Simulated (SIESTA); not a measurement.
Runs of SIESTA 5.4.2 on PdCl2. It takes space group Fm-3m (No. 225, cubic). The conventional cell has a = 6.399 Å, b = 6.399 Å, c = 6.399 Å, α = 90.00°, β = 90.00°, γ = 90.00°. Pd (site symmetry m-3m) is surrounded by 8 Cl at 2.77 Å. Around Cl (site symmetry -43m) lie 4 Pd at 2.77 Å. The cell comes from a database or a generator and needn't be the stable form of this composition.

```csv
task,level,potentials or basis,spin,U,fixed moment (μB),cell,k mesh,hubbard projector method,U from the first cycle,diagonaliser,basis type,pp xc,other keys,gap on the mesh (eV),pressure (GPa),moment (μB)
atomic charges,PBEsol+U,"PseudoDojo 0.4 standard (PBE files, fully relativistic), DZ (energy shift 0.002 Ry)","non-collinear, zero start, SOC",Pd d U = 6 eV,-,as given,5 × 5 × 5,1,yes,Divide-and-Conquer-2stage,splitgauss,pbe,diag = Divide-and-Conquer-2stage; btype = splitgauss; pp_xc = pbe,none,(a),0.00
density of states,RPBE+U,"PseudoDojo 0.4 standard (PBE files), DZ (energy shift 0.002 Ry)","collinear, ferromagnetic start",Pd d U = 1 eV,0.0,as given,6 × 6 × 6,2,yes,-,-,-,-,-,3.5,0.00
single point,PBEsol+U,"PseudoDojo 0.4 standard (PBEsol files), DZP (energy shift 0.002 Ry)","collinear, zero start",Pd d U = 4.5 eV,-,as given,6 × 6 × 6,1,yes,-,-,-,-,none,-5.5,0.00
relaxation of cell and atoms,LDA+U,"PseudoDojo 0.4 standard (LDA files), DZP (energy shift 0.002 Ry)","collinear, random start",Pd d U = 1 eV,-,relaxed,6 × 6 × 6,1,-,-,-,-,dm_tol = 1e-06; h_tol = 0.1,none,-0.1,0.00
```

Alike in all rows: smearing fermi-dirac 0.05 eV; grid cutoff 800 Ry; energy shift 0.002 Ry.

Task: Fill in the values left out.

Result: (a) -2.6.

Caveats: semicore shells carry a single zeta, which can move pressures by several GPa and volumes by a few percent; the basis of atomic orbitals isn't converged, which shifts pressures, moduli and gaps; the basis has no polarisation orbitals (some runs); the potentials were made for another functional, which shifts forces and pressure (some runs); the total moment is fixed, so each spin has its own Fermi level (some runs).

A k mesh can miss the band edges, and rows without SOC leave out spin-orbit coupling on Pd.

A gap of «none» marks a metal or a gap under the smearing width.

Runs at the PBE level aren't shown here.

Timing: 4 timed runs behind this (inputs of 3 atoms) needed 60 s to 19 min of wall time each, on one thread of Arm Neoverse N1. Of these: PBEsol+U single point, 5.3 min; LDA+U cell relaxation, 19 min. Launch command of the longest: `siesta < PdCl2.fdf > PdCl2.out 2>&1`. Each time covers all that its run computed. The hosts were shared with other jobs, which can slow a run.
